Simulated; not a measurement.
**NiTe2: a single-point run**

The task is a single-point run on NiTe2. The structure is shown as the input types it. The cell is built on a prototype (3R-MoS2 type) and needn't be the phase found in nature.

Computed with an electronic-structure code (density functional or hybrid calculation with the settings of its input, plane waves (as first typed), unless a step's input says otherwise).

2 further runs of the same task are left out: 1 for a known fault of the program, 1 that didn't finish.

### Step 1. The structure to begin with

It takes space group R3m (No. 160, trigonal). The conventional cell has a = 3.716 Å, b = 3.716 Å, c = 17.971 Å, α = 90.00°, β = 90.00°, γ = 120.00°. Ni (site symmetry 3m) is surrounded by 6 Te at 2.58 to 2.59 Å. Te (site symmetry 3m) is surrounded by 3 Ni at 2.59 Å and 1 Te at 2.89 Å. Around Te (site symmetry 3m) lie 3 Ni at 2.58 Å and 1 Te at 2.89 Å.

Structure file:

```cif
data_structure
_symmetry_space_group_name_H-M 'P 1'
_symmetry_Int_Tables_number 1
_cell_length_a 6.3630
_cell_length_b 6.3630
_cell_length_c 6.3630
_cell_angle_alpha 33.953
_cell_angle_beta 33.953
_cell_angle_gamma 33.953
_cell_volume 71.63
loop_
_atom_site_label
_atom_site_type_symbol
_atom_site_fract_x
_atom_site_fract_y
_atom_site_fract_z
_atom_site_occupancy
Ni1 Ni 0.99961 0.99961 0.99961 1
Te1 Te 0.41388 0.41388 0.41388 1
Te2 Te 0.25318 0.25318 0.25318 1
```

### Step 2. Input and run

Contents of input.yaml:

```yaml
crystal:
  lattice:
    - [1.8578570554, 1.072634271, 5.9904777872]
    - [-1.8578570554, 1.072634271, 5.9904777872]
    - [0.0, -2.1452685421, 5.9904777872]
  atoms:
    - { symbol: Ni, position: [-0.0003927541, -0.0003927541, -0.0003927541] }
    - { symbol: Te, position: [0.4138772176, 0.4138772176, 0.4138772176] }
    - { symbol: Te, position: [0.2531822031, 0.2531822031, 0.2531822031] }
kpoints:
  mp_grid: { grid: [6, 6, 6] }
hamiltonian:
  xc: pbe
scf:
  occupations: { method: fermi_dirac, width: 0.02 }
  n_extra_bands: 4
  max_iter: 51
output:
  forces: true
  stress: true
  eigenvalues: true
basis:
  ecutrho_ratio: 1
```

Command:

```console
$ dft run input.yaml --threads 4 --pin off --max-ram 3686MiB --backend cpu --events-out ev --progress --plain --runs-dir out
```

**Question.** How will this run end, and is anything wrong with its input?

The program finished normally, with warnings (cutoff below recommended). Its log warns: «basis.ecutrho_ratio = 1 (ecutrho = 420 eV) is below the records' recommended 1680 eV»

In the input, basis.ecutrho_ratio is 1. The density grid can't hold the products of the orbitals.

The test: delete basis.ecutrho_ratio (the default then holds).

Run times: of two timed runs behind this (inputs of 3 atoms), the shorter took 5.1 s of wall time and the longer 5.5 s, on 4 threads (processor not recorded). Of these: PBE single point, 5.5 s. The program was a development build.
